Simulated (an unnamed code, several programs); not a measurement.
CsI in the 4H polytype structure (no longer in that coordination), relaxed with r2SCAN in the unnamed code (plane waves, PAW): the symmetry is P6_3mc (No. 186, hexagonal); a = 6.572 Å, c = 15.233 Å in the conventional setting, 71.23 Å³ an atom. Around Cs lie 5 I at 3.80–3.82 Å; around Cs lie 4 I at 3.79–3.90 Å; around I lie 5 Cs at 3.79–3.82 Å; around I lie 4 Cs at 3.80–3.90 Å. The cell was then scaled with its shape and fractional coordinates held, which makes it stiffer than a relaxed compression. No spin polarisation and no zero-point or thermal motion; the cell was built from a prototype and may be hypothetical.

```tsv
V (Å³/atom)	E (meV/atom)
66.952	6.46
69.089	1.50
71.226	0.00
75.499	5.22
```

Q: Pass a cubic E = c₀ + c₁u + c₂u² + c₃u³, with u = V − 70.691 Å³, through these points.

A: c₀ = 0.08, c₁ = -0.327, c₂ = 0.335, c₃ = -0.0092 (meV and Å³).

Q: Where is the minimum, and what bulk modulus follows?

A: dE/du = 0 at u = +0.498, so V₀ = 71.19 Å³. B = V₀ d²E/dV² = 71.19 × (2c₂ + 6c₃u) = 71.19 × 0.642 = 46 meV/Å³, and 1 meV/Å³ is 0.16022 GPa: 7 GPa. A third-order Birch-Murnaghan fit to all five points gives 71.20 Å³ and 7 GPa.

Q: Predict the energy and the pressure at the withheld volume, 73.362 Å³.

A: With u = +2.671: E ≈ 1.42 meV and P = −dE/dV ≈ -0.20 GPa. The run gives 1.40 meV and, from its stress, -0.20 GPa.

Time and hardware: 5 of the runs behind this (r2SCAN single point; inputs of 8 atoms) needed 48 to 54 s of wall time each (median 49 s), on 2 threads of Arm Neoverse V1. Launch command: `dft run input.yaml --threads 2 --pin off --max-ram 3686MiB --backend cpu --events-out ev --progress --plain --runs-dir out`. The hosts were shared, so the times are rough. The unnamed code was a development build.
